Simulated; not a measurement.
# CrTe2: the cell at several levels of theory

One table from this session's results is given with a row withheld; the runs are named, their logs left out.

The runs shown are made with an electronic-structure code. PAW datasets, plane waves, zero pressure. The cell comes from a prototype generator: it can be a known phase or a hypothetical one. Spin polarisation is off.

**The structure to begin with**

In-plane lattice: a = 3.710 Å, b = 3.710 Å, γ = 120.0°; thickness between the outer nuclei 3.62 Å. Cr has 6 Te at 2.81 Å; Te has 3 Cr at 2.81 Å.

Structure file:

```
CELL_PARAMETERS angstrom
3.71034 0.00000 0.00000
-1.85517 3.21325 0.00000
0.00000 0.00000 18.00000
ATOMIC_POSITIONS crystal
Cr 0.33333 0.66667 0.50000
Te 0.66667 0.33333 0.60063
Te 0.66667 0.33333 0.39937
```
The sheet repeats along a and b alone.

The first run:

The input, input.yaml:

```yaml
crystal:
  lattice:
    - [3.71034056, 0.0, 0.0]
    - [-1.85517028, 3.2132491817, 0.0]
    - [0.0, 0.0, 18.0]
  atoms:
    - { symbol: Cr, position: [0.3333333333, 0.6666666667, 0.5] }
    - { symbol: Te, position: [0.6666666667, 0.3333333333, 0.6006304089] }
    - { symbol: Te, position: [0.6666666667, 0.3333333333, 0.3993695911] }
  periodic: [true, true, false]
kpoints:
  mp_grid: { grid: [12, 12, 1] }
hamiltonian:
  xc: pbe
scf:
  occupations: { method: fermi_dirac, width: 0.02 }
relax:
  f_tol: 0.005
  cell: {}
```

Among the steps run: PBE: cell and atoms; Relaxation with r2SCAN; PBEsol: cell and atoms; Relaxing with LDA; Relaxing with HSE06.

One table of the session follows, with a row left open; its other results are not shown here.

| level | a (Å) | area (Å²/atom) |
| --- | --- | --- |
| PBE | 3.482 | 3.499 |
| r2SCAN | ? | ? |
| PBEsol | 3.414 | 3.365 |
| LDA | 3.385 | 3.309 |
| HSE06 | 3.424 | 3.385 |

Q: Estimate the row for r2SCAN from the others.

As computed: a (Å): 3.486; area (Å²/atom): 3.509. In the column «a (Å)» it is the highest.

The area runs from LDA (least) to r2SCAN (most), a spread of 6.1 %, or 3.0 % in length if all axes shared it alike. LDA's area lies 5.4 % below PBE's. The meshes differ: PBE 12×12×1, r2SCAN 12×12×1, PBEsol 12×12×1, LDA 12×12×1, HSE06 6×6×1.

Limits of these values: Warnings in the runs' records: band table not solved further, slab cell height set, xc potential rough in thin density.

Wall-clock times with 3 atoms in the input: r2SCAN relaxation, 27 s; PBE relaxation, 35 s; PBEsol relaxation, 58 s; LDA relaxation, 59 s; HSE06 relaxation, 4.8 min. They ran on one NVIDIA H100 GPU, with 2 threads of AMD EPYC 7R13 (Zen 3). The times give a sense of scale, and aren't a controlled comparison. The hosts were shared, so the times are rough. The program was a development build.
